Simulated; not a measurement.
The calculation used an electronic-structure code, DFT PBE, scalar-relativistic, plane waves, PAW. Settings: cutoff 420 eV, Γ-centred meshes spaced at most about 0.3 Å⁻¹, and about 0.25 Å⁻¹ or finer for metals (2π included), Gaussian smearing. No spin polarisation in the final relaxations.

All energies are static (0 K, no zero-point motion).

Two forms of GaTePd3 were relaxed alike.

A.

```
CELL_PARAMETERS angstrom
5.00930 0.00000 0.00000
0.00000 5.00930 0.00000
0.00000 0.00000 5.00930
ATOMIC_POSITIONS crystal
Ga 0.00000 0.00000 0.00000
Te 0.50000 0.50000 0.50000
Pd 0.00000 0.50000 0.50000
Pd 0.50000 0.00000 0.50000
Pd 0.50000 0.50000 0.00000
```

B.

```
CELL_PARAMETERS angstrom
4.67575 0.00000 0.00000
0.00000 4.67575 0.00000
0.00000 0.00000 4.67575
ATOMIC_POSITIONS crystal
Ga 0.50000 0.50000 0.50000
Te 0.00000 0.00000 0.00000
Pd 0.00000 0.50000 0.50000
Pd 0.50000 0.00000 0.50000
Pd 0.50000 0.50000 0.00000
```

Problem. Which placement of the atoms is lower in energy, and by how much?

Solution. B is lower, by 210 meV/atom. The two share one framework of sites and differ in which element sits where. A has the antiperovskite type, space group Pm-3m (No. 221), 25.1 Å³/atom and no gap on its mesh; B has the antiperovskite type, space group Pm-3m (No. 221), 20.4 Å³/atom and no gap. Counting Ga or Pd atoms around Te (for each partner element, those within 1.25 times its shortest distance or 1.15 times the sum of covalent radii, where it is the nearest in units of that sum or under 1.3; the shortest distance is added where it is long for a bond), A has Te 6 and B has Te 12 from 3.3 Å. The denser one is the lower, and pressure would at first widen the difference. Even the lower one lies +0.07 eV/atom against the reference forms of the elements (uncorrected), so neither is stable at this level. In A, Ga has 12 Pd at 3.54 Å; Te is surrounded by 6 Pd at 2.50 Å; around Pd lie 2 Te at 2.50 Å, 4 Ga at 3.54 Å and 8 Pd at 3.54 Å. In B, Ga has 6 Pd at 2.34 Å; Te is surrounded by 12 Pd at 3.31 Å; Pd is surrounded by 2 Ga at 2.34 Å, 4 Te at 3.31 Å and 8 Pd at 3.31 Å. Both come from invented guesses.

Spin–orbit coupling, which can matter for Te, is left out. Cells relaxed within their symmetry can be saddle points.

Cost: of two of the runs behind this (PBE cell relaxation; inputs of 5 atoms), the shorter needed 34 s of wall time and the longer 40 s, on one thread of Intel Xeon Platinum 8259CL (Skylake/Cascade Lake). Launch command: `dft run input.yaml --threads 1 --pin off --max-ram 2560MiB --backend cpu --events-out ev --progress --plain --runs-dir out`. The hosts were shared with other jobs. The program was a development build.
